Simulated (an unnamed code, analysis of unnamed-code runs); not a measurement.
# SnO2 (P4_2/mnm), nudged elastic band: V_O hop (2.6 Å) (q = +2)

Aim: the barrier of one jump in SnO2 (P4_2/mnm) at charge +2: V_O hop (2.6 Å). The model is a cell of 96 host atoms with 1 O taken out; O is the atom that moves.

Program: the unnamed code. Level of theory: plane-wave PAW DFT, PBEsol; nudged elastic band between two relaxed defect structures at fixed charge in a uniform background. Results are calculated unless marked as measured.

This is a report of a sequence of runs, with most program output left out.

### Step 1. The structure

The cell holds 95 atoms: 32 Sn and 63 O. Cell: a = 11.499 Å, b = 11.499 Å, c = 13.487 Å, α = 54.1°, β = 54.1°, γ = 71.8°. It derives from SnO2 (space group P4_2/mnm). Nearest the centre at fractional (0.500, 0.500, 0.250): O81 at 1.31 Å, Sn2 at 1.61 Å, Sn73 at 1.61 Å, O54 at 2.62 Å, O32 at 2.62 Å, O31 at 2.62 Å, O53 at 2.62 Å, Sn86 at 3.37 Å. The cell carries charge +2.

The cell's shortest repeat is 11.5 Å.

### Step 2. Relaxation of the start point, charge +2

The ends come first: from an unrelaxed start the top is counted from too high an energy, and the barrier comes out too low. Small random displacements break the symmetry of the ideal sites, so that the defect can distort if it gains by it. The charge of +2 is set by the electron count, and a uniform background keeps the cell neutral.

File qp2_c96k1s.start/input.yaml:

```yaml
crystal:
  lattice:
    - [0.0, 9.53680102, 6.42485701]
    - [9.53680102, 0.0, 6.42485701]
    - [9.53680102, 9.53680102, 0.0]
  atoms:
    - { symbol: Sn, position: [0.125, 0.125, 0.125] }
    - { symbol: Sn, position: [0.375, 0.375, 0.375] }
[... 1 atom line left out ...]
    - { symbol: Sn, position: [0.25, 0.25, 0.25] }
[... 1 atom line left out ...]
    - { symbol: O, position: [0.27812708, 0.47187292, 0.125] }
[... 1 atom line left out ...]
    - { symbol: O, position: [0.47187292, 0.27812708, 0.125] }
[... 1 atom line left out ...]
    - { symbol: O, position: [0.25, 0.25, 0.40312708] }
[... 2 atom lines left out ...]
    - { symbol: Sn, position: [0.125, 0.125, 0.625] }
[... 2 atom lines left out ...]
    - { symbol: Sn, position: [0.25, 0.25, 0.75] }
[... 1 atom line left out ...]
    - { symbol: O, position: [0.27812708, 0.47187292, 0.625] }
[... 1 atom line left out ...]
    - { symbol: O, position: [0.47187292, 0.27812708, 0.625] }
[... 3 atom lines left out ...]
    - { symbol: O, position: [0.25, 0.25, 0.59687292] }
[... 1 atom line left out ...]
    - { symbol: Sn, position: [0.375, 0.875, 0.375] }
    - { symbol: Sn, position: [0.0, 0.5, 0.0] }
    - { symbol: Sn, position: [0.25, 0.75, 0.25] }
    - { symbol: O, position: [0.02812708, 0.72187292, 0.375] }
    - { symbol: O, position: [0.27812708, 0.97187292, 0.125] }
    - { symbol: O, position: [0.22187292, 0.52812708, 0.375] }
    - { symbol: O, position: [0.47187292, 0.77812708, 0.125] }
[... 1 atom line left out ...]
    - { symbol: O, position: [0.25, 0.75, 0.40312708] }
[... 1 atom line left out ...]
    - { symbol: O, position: [0.25, 0.75, 0.09687292] }
    - { symbol: Sn, position: [0.125, 0.625, 0.625] }
[... 1 atom line left out ...]
    - { symbol: Sn, position: [0.0, 0.5, 0.5] }
[... 10 atom lines left out ...]
    - { symbol: Sn, position: [0.875, 0.375, 0.375] }
    - { symbol: Sn, position: [0.5, 0.0, 0.0] }
    - { symbol: Sn, position: [0.75, 0.25, 0.25] }
    - { symbol: O, position: [0.52812708, 0.22187292, 0.375] }
    - { symbol: O, position: [0.77812708, 0.47187292, 0.125] }
    - { symbol: O, position: [0.72187292, 0.02812708, 0.375] }
    - { symbol: O, position: [0.97187292, 0.27812708, 0.125] }
[... 1 atom line left out ...]
    - { symbol: O, position: [0.75, 0.25, 0.40312708] }
[... 1 atom line left out ...]
    - { symbol: O, position: [0.75, 0.25, 0.09687292] }
    - { symbol: Sn, position: [0.625, 0.125, 0.625] }
[... 1 atom line left out ...]
    - { symbol: Sn, position: [0.5, 0.0, 0.5] }
[... 9 atom lines left out ...]
    - { symbol: Sn, position: [0.625, 0.625, 0.125] }
[... 1 atom line left out ...]
    - { symbol: Sn, position: [0.5, 0.5, 0.0] }
    - { symbol: Sn, position: [0.75, 0.75, 0.25] }
    - { symbol: O, position: [0.52812708, 0.72187292, 0.375] }
[... 1 atom line left out ...]
    - { symbol: O, position: [0.72187292, 0.52812708, 0.375] }
[... 1 atom line left out ...]
    - { symbol: O, position: [0.5, 0.5, 0.15312708] }
[... 1 atom line left out ...]
    - { symbol: O, position: [0.75, 0.75, 0.09687292] }
[... 1 atom line left out ...]
    - { symbol: Sn, position: [0.875, 0.875, 0.875] }
    - { symbol: Sn, position: [0.5, 0.5, 0.5] }
    - { symbol: Sn, position: [0.75, 0.75, 0.75] }
    - { symbol: O, position: [0.52812708, 0.72187292, 0.875] }
[... 1 atom line left out ...]
    - { symbol: O, position: [0.72187292, 0.52812708, 0.875] }
[... 2 atom lines left out ...]
    - { symbol: O, position: [0.75, 0.75, 0.90312708] }
[... 1 atom line left out ...]
    - { symbol: O, position: [0.75, 0.75, 0.59687292] }
total_charge: 2
basis:
  ecutwfc: 420
  xc_grid: 2
hamiltonian:
  xc: pbesol
kpoints:
  mp_grid: { grid: [1, 1, 1], shift: [0.25, 0.25, 0.25] }
scf:
  occupations: { method: fixed }
  max_iter: 150
output:
  forces: true
relax:
  f_tol: 0.02
  max_steps: 70
  random_displacement: { amplitude: 0.03, seed: 1949 }
```

Started as:

```
dft run input.yaml --threads 32 --pin off --max-ram 84787MiB --backend cuda --events-out ev --progress --plain --runs-dir out --max-vram 78GiB
```

The job ended after 4.5 s (1 × NVIDIA GB200 with 32 threads of Arm Neoverse V2, shared host; peak memory 1.4 GiB; 15 s of CPU time).

Relaxation path:

| step | energy less that of the first step (eV) | largest force component (eV/Å) |
| --- | --- | --- |
| 1 | 0.0000 | 3.6755 |
| 2 | -2.1260 | 0.7280 |
| 3 | -2.4327 | 0.1645 |
| 4 | -2.4473 | 0.0260 |
| 5 | -2.4477 | 0.0028 |

The atoms that moved most (Å, from the sites as typed, ahead of the random displacement, the mean shift of all atoms taken out):

| atom | dx | dy | dz | length |
| --- | --- | --- | --- | --- |
| Sn86 | 0.164 | 0.164 | 0.000 | 0.232 |
| Sn2 | -0.116 | -0.116 | -0.157 | 0.227 |
| Sn73 | -0.113 | -0.113 | 0.157 | 0.224 |
| O81 | 0.109 | 0.109 | 0.000 | 0.154 |
| O10 | -0.044 | -0.043 | -0.111 | 0.127 |
| O93 | -0.042 | -0.042 | 0.109 | 0.124 |
| O20 | -0.059 | -0.094 | 0.053 | 0.123 |
| O18 | -0.094 | -0.059 | 0.053 | 0.123 |

Neighbours of O81 at the end:

| atom | distance (Å) |
| --- | --- |
| Sn2 | 2.022 |
| Sn73 | 2.022 |
| Sn75 | 2.200 |
| O32 | 2.837 |
| O54 | 2.837 |
| O31 | 2.837 |
| O53 | 2.837 |
| O6 | 2.974 |
| O90 | 2.974 |
| O88 | 2.974 |
| O8 | 2.974 |

This step gave:

| Property | Result |
| --- | --- |
| free energy | -225747.1899 eV |
| r.m.s. move of the farther half of the atoms | 0.03401 Å |
| largest move from the ideal geometry of this structure, a common shift of the far atoms taken out | 0.2321 Å |

The relaxation gained 2.448 eV and ended with a largest force component of 0.0028 eV/Å.

### Step 3. Relaxation of the end point, charge +2

The end point is relaxed in the same cell and settings, so that the two energies compare. Atoms more than 3.2 Å from the middle of the hop start where the first relaxation left them, the nearer ones on or close to their ideal places, with small random displacements.

File qp2_c96k1s.end/input.yaml:

```yaml
crystal:
  lattice:
    - [0.0, 9.53680102, 6.42485701]
    - [9.53680102, 0.0, 6.42485701]
    - [9.53680102, 9.53680102, 0.0]
  atoms:
    - { symbol: Sn, position: [0.1248471, 0.12485626, 0.12192905] }
    - { symbol: Sn, position: [0.375, 0.375, 0.375] }
[... 21 atom lines left out ...]
    - { symbol: O, position: [0.2494009, 0.24945537, 0.59431472] }
[... 3 atom lines left out ...]
    - { symbol: Sn, position: [0.24920893, 0.75079062, 0.24969403] }
[... 2 atom lines left out ...]
    - { symbol: O, position: [0.22187292, 0.52812708, 0.375] }
    - { symbol: O, position: [0.47187292, 0.77812708, 0.125] }
[... 19 atom lines left out ...]
    - { symbol: Sn, position: [0.7507867, 0.24920363, 0.24968909] }
    - { symbol: O, position: [0.52812708, 0.22187292, 0.375] }
    - { symbol: O, position: [0.77812708, 0.47187292, 0.125] }
[... 18 atom lines left out ...]
    - { symbol: Sn, position: [0.625, 0.625, 0.125] }
[... 1 atom line left out ...]
    - { symbol: Sn, position: [0.49998247, 0.50000393, 0.00120729] }
[... 5 atom lines left out ...]
    - { symbol: O, position: [0.5, 0.5, 0.347014] }
[... 1 atom line left out ...]
    - { symbol: O, position: [0.75055681, 0.75060943, 0.09333557] }
[... 11 atom lines left out ...]
    - { symbol: O, position: [0.75220702, 0.75227409, 0.59374558] }
total_charge: 2
basis:
  ecutwfc: 420
  xc_grid: 2
hamiltonian:
  xc: pbesol
kpoints:
  mp_grid: { grid: [1, 1, 1], shift: [0.25, 0.25, 0.25] }
scf:
  occupations: { method: fixed }
  max_iter: 150
output:
  forces: true
relax:
  f_tol: 0.02
  max_steps: 70
  random_displacement: { amplitude: 0.01, seed: 1949 }
```

Elapsed: 5.7 s, on 1 × NVIDIA GB200 with 32 threads; peak memory 1.4 GiB.

Relaxation path:

| step | energy less that of the first step (eV) | largest force component (eV/Å) |
| --- | --- | --- |
| 1 | 0.0000 | 2.9390 |
| 2 | -1.8866 | 0.8683 |
| 3 | -2.1306 | 0.4813 |
| 4 | -2.2014 | 0.0435 |
| 5 | -2.2022 | 0.0134 |

The atoms that moved most (Å, from the sites as typed, ahead of the random displacement):

| atom | dx | dy | dz | length |
| --- | --- | --- | --- | --- |
| Sn75 | -0.179 | -0.179 | 0.000 | 0.253 |
| Sn86 | -0.178 | -0.178 | 0.000 | 0.252 |
| Sn73 | 0.113 | 0.113 | 0.157 | 0.224 |
| Sn2 | 0.110 | 0.110 | -0.156 | 0.220 |
| O94 | -0.119 | -0.118 | 0.000 | 0.168 |
| O92 | -0.118 | -0.118 | 0.000 | 0.167 |
| O81 | -0.112 | -0.112 | -0.001 | 0.158 |
| O83 | 0.069 | 0.070 | 0.103 | 0.142 |

Neighbours of O81 at the end:

| atom | distance (Å) |
| --- | --- |
| Sn73 | 2.023 |
| Sn2 | 2.023 |
| Sn86 | 2.198 |
| O31 | 2.837 |
| O53 | 2.837 |
| O54 | 2.838 |
| O32 | 2.838 |
| O77 | 2.973 |
| O18 | 2.973 |
| O20 | 2.973 |
| O79 | 2.973 |

Numbers from this step:

```
free energy                                                                                       : -225747.1898 eV
r.m.s. move of the farther half of the atoms                                                      : 0.03420 Å
largest move from the ideal geometry of this structure, a common shift of the far atoms taken out : 0.2379 Å
```

The relaxation gained 2.202 eV and ended with a largest force component of 0.013 eV/Å. The end lies within 1 meV of the start.

(Part 1 of 2 ends here.)

[Logs are printed without paths, hosts, clocks, repeated set-up lines and the standing remarks that a program may print on its own settings, such as how far it seeks lower states.]

[Hosts, paths, dates, database ids (printed as entryN), source tags and the programs' standing remarks are cut or masked in the printed files.]
